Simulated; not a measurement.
**BaGa5Sb5: start and end of a relaxation**

The guess for BaGa5Sb5 was made by a generator: 4-connected net, two elements alternating, guests in its cages (F-43m, No. 216) (guest Ba). Its size is a rough estimate.

start.xyz

```xyz
11
Lattice="0.0000 5.6122 5.6122 5.6122 0.0000 5.6122 5.6122 5.6122 0.0000" Properties=species:S:1:pos:R:3 pbc="T T T"
Ba    5.6122    5.6122    5.6122
Ga    8.4183    8.4183    8.4183
Ga    4.3324    1.2798    4.3324
Ga    1.2798    1.2798    1.2798
Ga    1.2798    4.3324    4.3324
Ga    4.3324    4.3324    1.2798
Sb    6.8920    6.8920    9.9446
Sb    9.9446    9.9446    9.9446
Sb    9.9446    6.8920    6.8920
Sb    6.8920    9.9446    6.8920
Sb    2.8061    2.8061    2.8061
```

Computed with an electronic-structure code, DFT PBE, scalar-relativistic, plane waves, PAW. Cutoff 420 eV, Gaussian smearing, Γ-centred meshes. Cell and atoms relax first on a coarse mesh and then on a finer one. In between, the cell is made exact in the group found at 0.06 Å. In metals the finer mesh still leaves noise of several meV/atom or more. The steps can't lower the symmetry of their start. No spin polarisation.

end.xyz

```xyz
11
Lattice="0.0000 5.8167 5.8167 5.8167 0.0000 5.8167 5.8167 5.8167 0.0000" Properties=species:S:1:pos:R:3 pbc="T T T"
Ba    5.8167    5.8167    5.8167
Ga    8.7251    8.7251    8.7251
Ga    4.4736    4.4736    1.3431
Ga    1.3431    4.4736    4.4736
Ga    1.3431    1.3431    1.3431
Ga    4.4736    1.3431    4.4736
Sb    7.2137   10.2365    7.2137
Sb   10.2365    7.2137    7.2137
Sb   10.2365   10.2365   10.2365
Sb    7.2137    7.2137   10.2365
Sb    2.9084    2.9084    2.9084
```

The symmetry stays F-43m (No. 216). The volume per atom grows by 11.3 %, from 32.1 to 35.8 Å³. The shortest distance goes from 2.56 Å (Ga–Sb) to 2.62 Å (Ga–Sb). The energy falls by about 0.11 eV/atom (the start's value is from the coarse mesh). The end is written in a standard setting, so origin, axes and order of atoms can differ from the start's.

```yaml
Volume_per_atom: 35.78 Å³
Density: 4.62 g/cm³
Energy_over_the_elements: −0.01 eV/atom
Gap_on_the_6×6×6_mesh_of_the_11-atom_cell: 0 eV (a metal)
```

Formation energies are uncorrected and refer to the elements' standard structures at the same level. The formation energy is too near zero to say whether this cell lies below the elements.

The last run used Gaussian smearing of 0.10 eV. For metals, differences of a few meV/atom aren't resolved. Spin–orbit coupling, which can matter for Sb, is left out. A structure relaxed within its symmetry needn't be a true minimum. In all, the 3 runs took 3.6 min on 1 thread of Intel(R) Xeon(R) Platinum 8559C (Emerald Rapids), with other jobs on the host.
